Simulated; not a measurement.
## Screening candidate structures of Mn3AlN3

Theory: DFT PBE, scalar-relativistic, plane waves, PAW. The screen uses 420 eV, coarse Γ-centred meshes (up to 0.6 Å⁻¹ on the start cell), Gaussian smearing of 0.15 eV, tolerances of 0.08 eV/Å and 0.8 GPa and 16 steps at most, with the symmetry of each start kept. Magnetic atoms start with parallel moments. Energies are free energies per atom, good to about 0.1 eV/atom between metallic cells, end volumes are rough, and groups of ends are read at 0.1 Å.

The candidates are structure types from databases with the species swapped, cells proposed by chemical analogy and random cells on Wyckoff sites, with guessed sizes. Not shown: 5 further candidates, unfinished, in doubt or set aside.

```csv
#,made from,sites,V start (Å³/atom)
1,random sites (P4mm),"Mn 1b, 2c; Al 1a; N 2c, 1a",13.1
2,random sites (P-3m1),"Mn 3f; Al 1a; N 2d, 1b",14.5
3,random sites (R-3m),"Mn 9e; Al 3a; N 6c, 3b",13.6
4,random sites (Pm-3m),Mn 3c; Al 1a; N 3d,11.8
5,Ca3BN3 cell (P4/mmm),"Mn 2h, 1a; Al 1b; N 2g, 1c",11.4
6,random sites (Cmmm),"Mn 2c, 4j; Al 2a; N 4i, 2d",13.5
7,random sites (P4/mmm),"Mn 2h, 1b; Al 1a; N 2f, 1d",12.8
8,random sites (P6/mmm),"Mn 3g; Al 1a; N 1b, 2d",13.9
9,proposed by analogy (Pm-3m),Mn 3c; Al 1a; N 3d,11.6
10,Ca3AsBr3 cell (Pm-3m),Mn 3d; Al 1a; N 3c,12.8
11,random sites (R-3m),"Mn 6c, 3b; Al 3a; N 9d",13.6
12,random sites (P6/mmm),"Mn 3f; Al 1a; N 1b, 2c",14.0
13,random sites (P4/mmm),"Mn 1d, 2f; Al 1c; N 2g, 1a",13.3
14,proposed by analogy (P6_3/m),Mn 6h; Al 2c; N 6h,11.6
15,random sites (P-62m),"Mn 3f; Al 1a; N 2c, 1b",13.7
16,random sites (P4/mmm),"Mn 2h, 1d; Al 1a; N 2e, 1b",11.6
17,La3GaBr3 cell (Pm-3m),Mn 3d; Al 1b; N 3c,12.7
18,La3GaBr3 cell (Pm-3m),Mn 3c; Al 1b; N 3d,12.7
19,random sites (R-3m),Mn 9e; Al 3a; N 9d,13.5
20,Mg3BN3 cell (Pmmm),"Mn 1a, 2t; Al 1c; N 1f, 2q",10.1
21,random sites (P6/mmm),Mn 3g; Al 1b; N 3f,12.5
```

Q: Which candidates end lowest after the short relaxation, and how do the others rank?

A: The lowest end has space group Pm-3m (No. 221) and 9.4 Å³/atom; candidates 1, 4, 9, 17 and 19 all fall into it. The lowest start before relaxing, candidate 9, is one of them.

```
 #  E start (eV/atom)  E end (eV/atom)  end group  V end (Å³/atom)       finished  same end as
19               0.55             0.00      Pm-3m              9.4            yes            -
17               0.38             0.00      Pm-3m              9.4            yes           19
 9               0.21             0.00      Pm-3m              9.4            yes           19
 4               0.24             0.00      Pm-3m              9.4            yes           19
 1               2.27             0.03     P4/mmm              9.5            yes           19
14               0.70             0.19   P6_3/mmc             11.9            yes            -
20               2.17             0.32     P4/mmm              9.6            yes            -
 5               3.26             0.32     P4/mmm              9.6            yes           20
 3               1.14             0.38       R-3m             10.8            yes            -
 7               1.19             0.66     P4/mmm             11.8            yes            -
11               1.78             0.79       R-3m             11.1            yes            -
 6               1.60             0.80       Cmmm             11.4  stopped early            -
 2               2.52             0.82      P-3m1             11.5            yes            -
 8               2.10             0.95     P6/mmm             16.6            yes            -
12               2.03             0.98     P6/mmm             17.7            yes            -
15               2.70             0.98      P-62m             16.2            yes            -
21               2.05             1.05     P6/mmm             11.8            yes            -
18               1.53             1.46      Pm-3m             11.0            yes            -
10               1.54             1.46      Pm-3m             11.0            yes           18
13               2.12             1.69     P4/mmm             17.4            yes            -
16               2.02             1.76     P4/mmm             14.1            yes            -
```

Energies count from the lowest end; groups are read at 0.1 Å. Cells stopped early, at the step cap or the time limit, are upper bounds. Ends are matched loosely, so a merged end can be a slightly distorted copy, and ends listed apart can be strained forms of one structure.

Other magnetic orders may lie lower. The runs shown took about 22 CPU minutes on Intel(R) Xeon(R) Platinum 8124M CPU @ 3.00GHz (Skylake/Cascade Lake), a shared host. Some structure types and database cells were kept out of the candidates from the start, so a known form may be missing.
